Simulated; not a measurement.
A trial cell of Al3GaSb4, before relaxation:

```xyz
8
Lattice="4.0348 0.0000 0.0000 0.0000 4.0348 0.0000 0.0000 0.0000 11.4122" Properties=species:S:1:pos:R:3 pbc="T T T"
Al    0.0000    0.0000    8.5592
Al    2.0174    2.0174    0.0000
Al    0.0000    0.0000    2.8531
Ga    2.0174    2.0174    5.7061
Sb    2.0174    0.0000    9.9857
Sb    0.0000    2.0174    1.4265
Sb    2.0174    0.0000    4.2796
Sb    0.0000    2.0174    7.1327
```

Theory: DFT PBE, scalar-relativistic, plane waves, PAW. Cutoff 420 eV, Gaussian smearing, Γ-centred meshes. Cell and atoms relax first on a coarse mesh and then on a converged one. In between, the cell is made exact in the group found at 0.06 Å. The steps can't lower the symmetry of their start. No spin polarisation.

A guess keeps its type if space group and coordination stay and the shape of the cell changes little (axis ratios within about 15 %, angles within 6°); the volume may change.

Question: Does this structure survive the relaxation?

Answer: It keeps its type. The symmetry stays P-4m2 (No. 115). The volume per atom grows by 29.7 %, from 23.2 to 30.1 Å³. The shortest distance goes from 2.47 Å (Al–Sb and Ga–Sb) to 2.69 Å (Al–Sb and Ga–Sb). The ratio c/a of the conventional cell changes by a factor of 1.00. Counting neighbours within 15 % of an atom's shortest distance, the start has Al 4, Ga 4, Sb 4 and the end Al 4, Ga 4, Sb 4.

The last run used a 6×6×4 mesh (in the run's order of axes) for its 8-atom cell and Gaussian smearing of 0.02 eV. These runs have no spin–orbit coupling, which can matter for Sb. A structure relaxed within its symmetry needn't be a true minimum.

Wall times with 8 atoms in the input, where recorded: PBE single point, 8.8 s; PBE cell relaxation (2 runs), 75 s to 1.9 min each. They ran on one thread of Intel Xeon Platinum 8259CL (Skylake/Cascade Lake). Launch command: `dft run input.yaml --threads 1 --pin off --max-ram 2560MiB --backend cpu --events-out ev --progress --plain --runs-dir out`. Each time covers all that its run computed. The hosts were shared with other jobs. The program was a development build.
